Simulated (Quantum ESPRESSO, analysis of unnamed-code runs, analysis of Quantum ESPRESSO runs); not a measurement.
# Charge-transition level of the Sb-vacancy pair (E centre) in Si (PBE) (Quantum ESPRESSO), part 2 of 4

Subject: Sb-vacancy pair (E centre) in Si. Wanted: its charge-transition level, in one set-up (PBE, GBRV 1.5 PBE, 32-site cell, PBE lattice, k: the single point 1/4 1/4 1/4 then 2x2x2 shifted, dielectric constants 11.7 and 11.7 (handbook)). The model is a cell of 32 host atoms with 1 site emptied and Sb put on another atom's site. The level is the Fermi energy at which two charge states have equal formation energy, after a correction for the images of the charge. A small cell is quick and shows the size of the effect, at the price of close images.

Quantum ESPRESSO 7.5; PBE, GBRV 1.5 PBE, 32-site cell, PBE lattice, k: the single point 1/4 1/4 1/4 then 2x2x2 shifted, dielectric constants 11.7 and 11.7 (handbook).

So far: The structure; Relaxation, charge 0.

## (3) Single point, charge 0

The relaxed structure is kept, and the final numbers are taken at the final level and k-points.

This step: Quantum ESPRESSO plane-wave DFT, PBE, GBRV 1.5 PBE potentials; single point of a defect supercell.

File pw.in:

```
&CONTROL
  calculation = 'scf'
  prefix = 'pwscf'
  outdir = './tmp'
  pseudo_dir = './pseudo'
  tprnfor = .true.
  disk_io = 'low'
/
&SYSTEM
  ibrav = 0
  nat = 31
  ntyp = 2
  ecutwfc = 45
  ecutrho = 360
  nbnd = 72
  occupations = 'smearing'
  smearing = 'fd'
  degauss = 0.00073499
  nspin = 2
  starting_magnetization(1) = 0.125
  starting_magnetization(2) = 0.0333
  tot_magnetization = 1
  nosym = .true.
/
&ELECTRONS
  conv_thr = 3d-08
  electron_maxstep = 100
  mixing_beta = 0.3
/
ATOMIC_SPECIES
Si    28.0850 si_pbe_v1.uspp.F.UPF
Sb   121.7600 sb_pbe_v1.4.uspp.F.UPF
CELL_PARAMETERS angstrom
  -5.4682344339    5.4682344339    5.4682344339
   5.4682344339   -5.4682344339    5.4682344339
   5.4682344339    5.4682344339   -5.4682344339
ATOMIC_POSITIONS crystal
Si     0.0018046504    0.0004571591    0.5015957353
Si    -0.0067676418    0.2412751051    0.2440645073
[... 1 atom line left out ...]
Si    -0.0001257049    0.7502174431    0.7509819862
Si     0.2504028760   -0.0009978073    0.2499439095
Si     0.2538612069    0.2512001943    0.0080426875
[... 3 atom lines left out ...]
Si     0.5010947169    0.2525059747    0.7500867795
Si     0.5032206091    0.7499052300    0.2561435718
Si     0.7512453677    0.0005537862    0.7504172214
Si     0.7490348342    0.2502338122    0.5013261556
[... 1 atom line left out ...]
Si     0.7476271946    0.7462632041   -0.0048355329
[... 6 atom lines left out ...]
Sb     0.2969812368    0.4985601025    0.5050530721
[... 2 atom lines left out ...]
Si     0.4988061141    0.2474965318    0.4979095850
Si     0.5074180769    0.5011535872    0.2542412285
[... 4 atom lines left out ...]
Si     0.7512465106    0.7515520567    0.7480740127
K_POINTS automatic
2 2 2 1 1 1
```

File pp_potential.in:

```
&INPUTPP
  prefix = 'pwscf'
  outdir = './tmp'
  filplot = 'potential.dat'
  plot_num = 11
/
&PLOT
  nfile = 1
  filepp(1) = 'potential.dat'
  iflag = 3
  output_format = 6
  fileout = 'potential.cube'
/
```

Started as:

```console
> OMP_NUM_THREADS=1 mpirun -n 4 pw.x -nk 2 -in pw.in > pw.out
> OMP_NUM_THREADS=1 mpirun -n 4 pp.x -in pp_potential.in > pp_potential.out
```

The log of the run:

```text
[banner, memory and clock lines left out]
          URL

     bravais-lattice index     =            0
     lattice parameter (alat)  =      17.8981  a.u.
     unit-cell volume          =    4413.6508 (a.u.)^3
     number of atoms/cell      =           31
     number of atomic types    =            2
     number of electrons       =       135.00 (up:  68.00, down:  67.00)
     number of Kohn-Sham states=           72
     kinetic-energy cutoff     =      45.0000  Ry
     charge density cutoff     =     360.0000  Ry
     scf convergence threshold =      3.0E-08
     mixing beta               =       0.3000
     number of iterations used =            8  plain     mixing
     Exchange-correlation=  SLA  PW   PBX  PBC
                           (   1   4   3   4   0   0   0)

     celldm(1)=  17.898087  celldm(2)=   0.000000  celldm(3)=   0.000000
     celldm(4)=   0.000000  celldm(5)=   0.000000  celldm(6)=   0.000000

     crystal axes: (cart. coord. in units of alat)
               a(1) = (  -0.577350   0.577350   0.577350 )
               a(2) = (   0.577350  -0.577350   0.577350 )
               a(3) = (   0.577350   0.577350  -0.577350 )

     reciprocal axes: (cart. coord. in units 2 pi/alat)
               b(1) = ( -0.000000  0.866025  0.866025 )
               b(2) = (  0.866025 -0.000000  0.866025 )
               b(3) = (  0.866025  0.866025  0.000000 )

     PseudoPot. # 1 for Si read from file:
     si_pbe_v1.uspp.F.UPF
     Pseudo is Ultrasoft + core correction, Zval =  4.0
     Generated by new atomic code, or converted to UPF format
     Using radial grid of  899 points,  6 beta functions with:
                l(1) =   0
                l(2) =   0
                l(3) =   1
                l(4) =   1
                l(5) =   2
                l(6) =   2
     Q(r) pseudized with  8 coefficients,  rinner =    0.900   0.900   0.900
                                                       0.900   0.900

     PseudoPot. # 2 for Sb read from file:
     sb_pbe_v1.4.uspp.F.UPF
     Pseudo is Ultrasoft + core correction, Zval = 15.0
     Generated by new atomic code, or converted to UPF format
     Using radial grid of  891 points,  6 beta functions with:
                l(1) =   0
                l(2) =   0
                l(3) =   1
                l(4) =   1
                l(5) =   2
                l(6) =   2
     Q(r) pseudized with  8 coefficients,  rinner =    1.350   1.350   1.350
                                                       1.350   1.350

     atomic species   valence    mass     pseudopotential
     Si                4.00    28.08500     Si( 1.00)
     Sb               15.00   121.76000     Sb( 1.00)

     Starting magnetic structure
     atomic species   magnetization
     Si              0.125
     Sb              0.033

     No symmetry found

   Cartesian axes

     site n.     atom                  positions (alat units)
         1        Si     tau(   1) = (   0.2888185   0.2903744  -0.2882906  )
         2        Si     tau(   2) = (   0.2841183  -0.0022968  -0.0055178  )
         3        Si     tau(   3) = (   0.2890469  -0.2864693   0.2883124  )
         4        Si     tau(   4) = (   0.8667905   0.0003688  -0.0005140  )
         5        Si     tau(   5) = (  -0.0008411   0.2894514  -0.0003111  )
         6        Si     tau(   6) = (   0.0031071   0.0061798   0.2869539  )
         7        Si     tau(   7) = (   0.5843125   0.2954445  -0.0073974  )
         8        Si     tau(   8) = (   0.5813955  -0.0012867   0.2930306  )
         9        Si     tau(   9) = (  -0.2887248   0.2905023   0.2883313  )
        10        Si     tau(  10) = (   0.2895400   0.5765856   0.0020288  )
[...]
22        Sb     tau(  22) = (   0.4079741   0.1752109   0.1677135  )
[...]
27        Si     tau(  27) = (   0.1458029  -0.1405128   0.7201226  )
        28        Si     tau(  28) = (  -0.1436987   0.7235533   0.1450415  )
        29        Si     tau(  29) = (  -0.1430490   0.4342660   0.4321546  )
        30        Si     tau(  30) = (  -0.1456379   0.1446466   0.7228421  )
        31        Si     tau(  31) = (   0.4320771   0.4317243   0.4357404  )

     number of k points=     4  Fermi-Dirac smearing, width (Ry)=  0.0007
                       cart. coord. in units 2pi/alat
        k(    1) = (   0.4330127   0.4330127   0.4330127), wk =   0.2500000
        k(    2) = (   0.0000000   0.0000000   0.4330127), wk =   0.2500000
        k(    3) = (   0.0000000   0.4330127   0.0000000), wk =   0.2500000
        k(    4) = (  -0.4330127   0.0000000   0.0000000), wk =   0.2500000

     Dense  grid:   509275 G-vectors     FFT dimensions: ( 120, 120, 120)

     Smooth grid:   180313 G-vectors     FFT dimensions: (  80,  80,  80)

     Generating pointlists ...
     new r_m :   0.1019 (alat units)  1.8245 (a.u.) for type    1
     new r_m :   0.1139 (alat units)  2.0382 (a.u.) for type    2

     Initial potential from superposition of free atoms

     starting charge     133.9799, renormalised to     135.0000
     Starting wfcs are  129 randomized atomic wfcs

     Self-consistent Calculation

     iteration #  1     ecut=    45.00 Ry     beta= 0.30
     Davidson diagonalization with overlap
[...]
ethr =  4.76E-10,  avg # of iterations =  4.0

     total energy              =    -472.59962197 Ry
     estimated scf accuracy    <       0.00000108 Ry

     total magnetization       =     1.00 Bohr mag/cell
     absolute magnetization    =     1.25 Bohr mag/cell

     iteration # 26     ecut=    45.00 Ry     beta= 0.30
     Davidson diagonalization with overlap
     ethr =  4.76E-10,  avg # of iterations =  4.1

     total energy              =    -472.59962271 Ry
     estimated scf accuracy    <       0.00000017 Ry

     total magnetization       =     1.00 Bohr mag/cell
     absolute magnetization    =     1.25 Bohr mag/cell

     iteration # 27     ecut=    45.00 Ry     beta= 0.30
     Davidson diagonalization with overlap
     ethr =  1.28E-10,  avg # of iterations =  6.0

     total energy              =    -472.59962307 Ry
     estimated scf accuracy    <       0.00000009 Ry

     total magnetization       =     1.00 Bohr mag/cell
     absolute magnetization    =     1.26 Bohr mag/cell

     iteration # 28     ecut=    45.00 Ry     beta= 0.30
     Davidson diagonalization with overlap
     ethr =  6.93E-11,  avg # of iterations =  7.4

     total energy              =    -472.59962424 Ry
     estimated scf accuracy    <       0.00000010 Ry

     total magnetization       =     1.00 Bohr mag/cell
     absolute magnetization    =     1.27 Bohr mag/cell

     iteration # 29     ecut=    45.00 Ry     beta= 0.30
     Davidson diagonalization with overlap
     ethr =  6.93E-11,  avg # of iterations =  6.8

     Magnetic moment per site  (integrated on atomic sphere of radius R)
     atom   1 (R=0.102)  charge=  1.7793  magn=  0.0090
     atom   2 (R=0.102)  charge=  1.7710  magn=  0.0152
     atom   3 (R=0.102)  charge=  1.7890  magn=  0.0090
     atom   4 (R=0.102)  charge=  1.7845  magn=  0.0086
     atom   5 (R=0.102)  charge=  1.7877  magn=  0.0101
     atom   6 (R=0.102)  charge=  1.7784  magn= -0.0003
     atom   7 (R=0.102)  charge=  1.7745  magn= -0.0000
     atom   8 (R=0.102)  charge=  1.7707  magn=  0.0158
     atom   9 (R=0.102)  charge=  1.7814  magn=  0.0091
     atom  10 (R=0.102)  charge=  1.7812  magn=  0.0029
[...]
atom  27 (R=0.102)  charge=  1.7801  magn= -0.0016
     atom  28 (R=0.102)  charge=  1.7885  magn=  0.0124
     atom  29 (R=0.102)  charge=  1.7861  magn=  0.0064
     atom  30 (R=0.102)  charge=  1.7894  magn= -0.0016
     atom  31 (R=0.102)  charge=  1.7219  magn=  0.1144

     End of self-consistent calculation

 ------ SPIN UP ------------

          k = 0.4330 0.4330 0.4330 ( 22552 PWs)   bands (ev):

   -22.6399 -22.6397 -22.6062 -22.6059 -22.5907  -5.1572  -5.0935  -5.0874
    -4.8931  -3.5418  -3.2440  -3.2365  -3.2253  -3.2210  -3.2090  -3.2038
    -3.1935  -3.1895  -3.1369  -3.0962  -2.1722  -0.5751  -0.4093  -0.4044
    -0.3958  -0.3929  -0.3785  -0.3502  -0.3387  -0.3348  -0.1563  -0.0850
     1.2595   2.0871   2.1358   2.1387   2.3191   2.4190   2.4223   2.4648
     2.4770   2.5076   2.5104   2.5256   2.5301   2.8225   2.8422   2.8605
     3.7338   3.7374   3.7478   3.7610   3.7738   3.7986   3.8082   3.8099
     3.8588   3.8673   4.4212   4.4413   4.4916   5.1737   5.1813   5.1944
     5.2388   5.2486   6.0946   6.2789   6.4938   7.4397   7.4684   7.4993

          k = 0.0000 0.0000 0.4330 ( 22446 PWs)   bands (ev):

   -22.6399 -22.6397 -22.6062 -22.6059 -22.5906  -5.5780  -4.6564  -4.5807
[...]
k = 0.0000 0.4330 0.0000 ( 22446 PWs)   bands (ev):

[...]
k =-0.4330 0.0000 0.0000 ( 22446 PWs)   bands (ev):

[...]
------ SPIN DOWN ----------

          k = 0.4330 0.4330 0.4330 ( 22552 PWs)   bands (ev):

[...]
k = 0.0000 0.0000 0.4330 ( 22446 PWs)   bands (ev):

[...]
k = 0.0000 0.4330 0.0000 ( 22446 PWs)   bands (ev):

[...]
k =-0.4330 0.0000 0.0000 ( 22446 PWs)   bands (ev):

[...]
1.6824   1.7260   1.7601   1.8456   1.9030   1.9930   2.0202   2.5999
     2.7074   2.7440   2.7607   3.0241   3.3115   3.3369   3.3464   3.3861
     3.4265   3.4395   3.4511   3.5347   3.5390   3.6022   3.6730   3.9544
     3.9909   4.3882   4.5567   4.6114   4.6403   4.7040   4.7848   4.8019
     5.0342   5.0657   5.8498   6.3593   6.4146   6.7711   7.6361   7.9593

     the spin up/dw Fermi energies are     6.2518    6.2012 ev

!    total energy              =    -472.59962526 Ry
     estimated scf accuracy    <       0.00000002 Ry
     smearing contrib. (-TS)   =      -0.00036406 Ry
     internal energy E=F+TS    =    -472.59926120 Ry

     The total energy is F=E-TS. E is the sum of the following terms:
     one-electron contribution =     -59.28250498 Ry
     hartree contribution      =      90.14601134 Ry
     xc contribution           =    -172.74445769 Ry
     ewald contribution        =    -330.71830987 Ry

     total magnetization       =     1.00 Bohr mag/cell
     absolute magnetization    =     1.28 Bohr mag/cell

     convergence has been achieved in  29 iterations

     Forces acting on atoms (cartesian axes, Ry/au):

     atom    1 type  1   force =    -0.00057413    0.00079375   -0.00027098
     atom    2 type  1   force =     0.00144012    0.00028816   -0.00054035
     atom    3 type  1   force =    -0.00060473   -0.00126039    0.00057066
     atom    4 type  1   force =     0.00044479    0.00000745    0.00018941
     atom    5 type  1   force =     0.00156217   -0.00260870    0.00093287
     atom    6 type  1   force =    -0.00087932    0.00012715    0.00147201
     atom    7 type  1   force =    -0.00056323   -0.00127538    0.00054332
     atom    8 type  1   force =     0.00128297   -0.00026696   -0.00150529
     atom    9 type  1   force =     0.00014536    0.00081150    0.00057522
     atom   10 type  1   force =     0.00091608   -0.00042131    0.00036654
[...]
atom   27 type  1   force =     0.00132080   -0.00014454    0.00024271
     atom   28 type  1   force =     0.00088144   -0.00048637    0.00062355
     atom   29 type  1   force =    -0.00085797   -0.00124942    0.00047084
     atom   30 type  1   force =     0.00155649    0.00196273   -0.00147983
     atom   31 type  1   force =    -0.00429412   -0.00134350   -0.00334357

     Total force =     0.014544     Total SCF correction =     0.000096
```

This step gave:

* total moment: 1.0000 μB
* integral of the absolute spin density: 1.279 μB

[end of part 2 of 4]

[Logs are printed without paths, hosts, clocks, repeated set-up lines and the standing remarks that a program may print on its own settings, such as how far it seeks lower states.]

[Hosts, paths, dates, database ids (printed as entryN), source tags and the programs' standing remarks are cut or masked in the printed files.]

[For some hosts the program warned that the k-mesh of the response run may be too coarse for force constants and the static dielectric constant; such warnings are not shown here.]
